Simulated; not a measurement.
These are results of DFT PBE, scalar-relativistic, plane waves, PAW, not measurements. Settings: cutoff 420 eV, Γ-centred meshes spaced at most about 0.3 Å⁻¹, and about 0.25 Å⁻¹ or finer for metals (2π included), Gaussian smearing. Spin is collinear in cells that carry moments; the others ran without spin or lost their moments.

These are static total energies at zero pressure.

Compare these two cells of Ti3Al3Cu2, each relaxed at this level.

A. (parallel moments up to 0.6 μB)

```xyz
8
Lattice="2.8615 0.0000 0.0000 0.0000 2.8615 0.0000 0.0000 0.0000 14.6958" Properties=species:S:1:pos:R:3 pbc="T T T"
Ti    1.4307    1.4307   12.7080
Ti    1.4307    1.4307    1.9878
Al    0.0000    0.0000    3.9722
Al    0.0000    0.0000   10.7236
Al    0.0000    0.0000    0.0000
Ti    0.0000    0.0000    7.3479
Cu    1.4307    1.4307    9.1504
Cu    1.4307    1.4307    5.5454
```

B. (no moments)

```xyz
8
Lattice="2.8479 0.0000 0.0000 0.0000 2.8479 0.0000 0.0000 0.0000 14.7988" Properties=species:S:1:pos:R:3 pbc="T T T"
Ti    0.0000    0.0000   10.8152
Ti    0.0000    0.0000    3.9837
Ti    0.0000    0.0000    0.0000
Al    1.4239    1.4239   12.7820
Al    1.4239    1.4239    2.0169
Al    0.0000    0.0000    7.3994
Cu    1.4239    1.4239    8.9637
Cu    1.4239    1.4239    5.8351
```

Problem. Which placement of the atoms is lower in energy, and by how much?

Solution. They are level within the accuracy (4 meV/atom apart, with A the lower in these runs). The two share one framework of sites and differ in which element sits where. A has space group P4/mmm (No. 123), 15.0 Å³/atom and no gap on its mesh; B has space group P4/mmm (No. 123), 15.0 Å³/atom and no gap. Counting all near atoms (those within 1.25 times the shortest distance at each site; a plus sign parts nearer from farther groups; a slash parts the counts of unlike sites), A has Ti 12/12+2, Al 12/4+8, Cu 12 and B has Ti 12/12+1, Al 12/8+4, Cu 13. Their magnetic states differ too, which can make part of the margin. In A, Ti on a site of symmetry 4mm is surrounded by 8 Al at 2.83–2.84 Å and 4 Ti at 2.86 Å; Al on a site of symmetry 4mm is surrounded by 4 Cu at 2.56 Å, 4 Ti at 2.83 Å, 4 Al at 2.86 Å and 1 Ti at 3.38 Å; Cu is surrounded by 4 Al at 2.56 Å, 4 Ti at 2.71 Å and 4 Cu at 2.86 Å; 2 more sites not described. In B, Ti on a site of symmetry 4mm has 4 Cu at 2.74 Å, 4 Al at 2.81 Å and 4 Ti at 2.85 Å; Al on a site of symmetry 4mm has 8 Ti at 2.81–2.85 Å and 4 Al at 2.85 Å; around Cu lie 4 Al at 2.55 Å, 4 Ti at 2.74 Å, 4 Cu at 2.85 Å and 1 Cu at 3.13 Å; 2 more sites not described. Both come from invented guesses.

For metals, differences of a few meV/atom aren't resolved. The magnetic state reached may not be the lowest. Cells relaxed within their symmetry can be saddle points.
